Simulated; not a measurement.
Method: DFT PBE, scalar-relativistic, plane waves, PAW, and for the lanthanide a 4f-in-core norm-conserving potential. Several structures of Pr2S3 from a search were relaxed, and the powder pattern of one of them was computed from 10° to 70° in 2θ (λ = 1.5406 Å).

Cu Kα1 powder pattern (kinematic, no thermal factors).
| 2θ (°) | relative intensity |
| --- | --- |
| 11.14 | 4 |
| 22.15 | 2 |
| 22.39 | 39 |
| 24.86 | 100 |
| 31.53 | 52 |
| 31.70 | 1 |
| 33.53 | 9 |
| 33.86 | 6 |
| 39.01 | 60 |
| 40.83 | 48 |
| 45.19 | 27 |
| 45.69 | 5 |
| 46.94 | 3 |
| 50.99 | 18 |
| 51.34 | 2 |
| 52.26 | 27 |
| 56.57 | 6 |
| 57.64 | 5 |
| 62.52 | 26 |
| 62.93 | 14 |
| 65.82 | 9 |
| 66.22 | 7 |
| 67.58 | 2 |

Task: Which structure gives it?
A.

Space group R-3m:H (No. 166). a = 4.254 Å, b = 4.254 Å, c = 30.731 Å, α = 90.00°, β = 90.00°, γ = 120.00°
| atom | site | symmetry | x | y | z |
| --- | --- | --- | --- | --- | --- |
| Pr | 6c | 3m | 0.6667 | 0.3333 | 0.7271 |
| S | 3a | -3m | 0.0000 | 0.0000 | 0.0000 |
| S | 6c | 3m | 0.3333 | 0.6667 | 0.8996 |

B.

Space group P-4m2 (No. 115). a = 4.010 Å, b = 4.010 Å, c = 7.936 Å, α = 90.00°, β = 90.00°, γ = 90.00°
| atom | site | symmetry | x | y | z |
| --- | --- | --- | --- | --- | --- |
| Pr | 2g | 2mm. | 0.5000 | 0.0000 | 0.2645 |
| S | 2g | 2mm. | 0.0000 | 0.5000 | 0.3610 |
| S | 1b | -4m2 | 0.5000 | 0.5000 | 0.0000 |

C.

Space group P4/mbm (No. 127). a = 7.800 Å, b = 7.800 Å, c = 3.916 Å, α = 90.00°, β = 90.00°, γ = 90.00°
```csv
atom,site,symmetry,x,y,z
Pr,4g,m.2m,0.3279,0.8279,0.0000
S,2a,4/m..,0.0000,0.0000,0.0000
S,4h,m.2m,0.1361,0.6361,0.5000
```

Result: B. Its strongest line, at 2θ = 24.86°, has d = λ/(2 sin θ) = 3.579 Å and is the (1 0 1) reflection of the conventional P-4m2 cell with a = 4.010 Å, c = 7.936 Å. The others have their strongest lines at 28.2° (R-3m); 34.4° (P4/mbm). In energy it is the lowest of those shown.

These are computed cells and needn't be stable.

The lanthanide is trivalent by construction, without f bands, f moments or other valences.

Timing: 3 of the runs behind this (PBE cell relaxation; inputs of 5 to 10 atoms) needed 82 s to 3 min of wall time each, on one thread of Arm Neoverse V2. Launch command: `dft run input.yaml --threads 1 --pin off --max-ram 2816MiB --backend cpu --events-out ev --progress --plain --runs-dir out`. The hosts were shared, so the times are rough. The program was a development build.
